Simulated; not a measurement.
# Equation of state of YbBi

```cif
data_structure
_symmetry_space_group_name_H-M 'P 1'
_symmetry_Int_Tables_number 1
_cell_length_a 4.5247
_cell_length_b 4.5247
_cell_length_c 4.5247
_cell_angle_alpha 60.000
_cell_angle_beta 60.000
_cell_angle_gamma 60.000
_cell_volume 65.50
loop_
_atom_site_label
_atom_site_type_symbol
_atom_site_fract_x
_atom_site_fract_y
_atom_site_fract_z
_atom_site_occupancy
Yb1 Yb 0.00000 0.00000 0.00000 1
Bi1 Bi 0.50000 0.50000 0.50000 1
```

The runs use the primitive cell with vectors (0.000, 3.199, 3.199), (3.199, 0.000, 3.199), (3.199, 3.199, 0.000) Å, to which the k mesh refers.

The conventional cell has a = 6.399 Å, b = 6.399 Å, c = 6.399 Å, α = 90.00°, β = 90.00°, γ = 90.00°. Yb (atom 1) has 6 Bi at 3.20 Å as nearest neighbours. Around Bi (atom 2) lie 6 Yb at 3.20 Å.

The structure comes from a relaxation in the same program, started in the rocksalt type, and has space group Fm-3m. Whether it is a known phase or the ground state wasn't checked.

Semilocal functionals without a Hubbard term describe localised f shells poorly; where the shell is localised, the real material differs.

No spin–orbit coupling, which matters for the heavy atoms here.

Methods: DFT, PBE, all-electron LAPW, scalar-relativistic; DFT, PBE, PAW with the program's default frozen-core files, scalar-relativistic.

For LAPW: a Γ-centred 10×10×10 k mesh, Fermi–Dirac smearing of 0.08 eV, basis error target 1 meV/atom, no spin polarisation. PAW takes a cutoff of 420 eV at this cell. The runs share mesh, smearing and spin set-up. Plane-wave (PAW) pressures include the program's estimate of the Pulay term.

The cell above is scaled evenly, with fractional coordinates and shape held.

```csv
V/V(cell),V (Å³/atom),"P, LAPW (GPa)","P, PAW (GPa)","free energy over the lowest listed, PAW (meV/atom)"
0.9500,31.113,2.17,2.16,10.5
0.9750,31.932,1.01,1.00,2.5
1.0000,32.750,0.01,0.00,0.0
1.0250,33.569,?,?,?
1.0500,34.388,-1.64,-1.65,8.8
```

Question: Fill in the row V/V(cell) = 1.0250.

Answer: P, LAPW (GPa) = -0.87, P, PAW (GPa) = -0.88, free energy over the lowest listed, PAW (meV/atom) = 2.3.

Question: What do Birch–Murnaghan fits to the pressures give?

Answer: LAPW: V0 = 32.76 Å³/atom, B0 = 38 GPa, B0′ = 4.4; PAW: V0 = 32.75 Å³/atom, B0 = 38 GPa, B0′ = 4.4.

PAW's V0 lies -0.03 % from the all-electron value and its B0 0.0 %. Symmetry fixes shape and coordinates here, so this is the relaxed modulus.

Time and hardware: 10 timed runs behind this (inputs of 2 atoms) took 6.9 to 40 s of wall time each (median 22 s), on one thread (processor not recorded). Launch command: `dft run input.yaml --threads 1 --pin off --max-ram 2048MiB --backend cpu --events-out ev --progress --plain --runs-dir out`. The program was a development build.
